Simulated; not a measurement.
Structures of GaSn2: which is lowest?

Plane-wave DFT with scalar-relativistic PAW potentials, cutoff 420 eV, Γ-centred meshes chosen by cell and gap, Gaussian smearing with energies taken to zero width. Every cell was relaxed (cell and atoms) in a run of its own, within the symmetry of its start. Functional: PBE.

Relaxed structures (starts from databases or built by putting these elements on another compound's sites):
A. P6/mmm, 3 atoms in the computed cell, a = 5.351 Å, c = 3.106 Å; sites (symmetry × multiplicity) Ga 6/mmm × 1, Sn -6m2 × 2; start: built
B. I4/mmm, 3 atoms in the computed cell, a = 3.845 Å, c = 10.147 Å; sites (symmetry × multiplicity) Ga 4/mmm × 2, Sn 4mm × 4; start: built

Problem. Rank them by energy. Could pressure change the order?

Solution.
| structure | group | E − E(lowest) (meV/atom) | V (Å³/atom) | gap on mesh (eV) |
| --- | --- | --- | --- | --- |
| B | I4/mmm | 0.0 | 25.01 | 0.00 |
| A | P6/mmm | 1.8 | 25.67 | 0.00 |

B and A are level within the 5 meV/atom that separate runs leave open. The two lowest differ in volume by under 3 %, too little for a first-order estimate of what pressure does to that pair (other pairs aren't weighed here). Other structures may lie lower than all of these, and vibrations aren't counted.

Of two timed runs behind this (PBE cell relaxation; inputs of 3 atoms), the shorter took 1.8 min of wall time and the longer 4.8 min, on one thread of Intel Xeon Platinum 8259CL (Skylake/Cascade Lake). Launch command: `dft run input.yaml --threads 1 --pin off --max-ram 2560MiB --backend cpu --events-out ev --progress --plain --runs-dir out`. The hosts were shared with other jobs. The program was a development build.
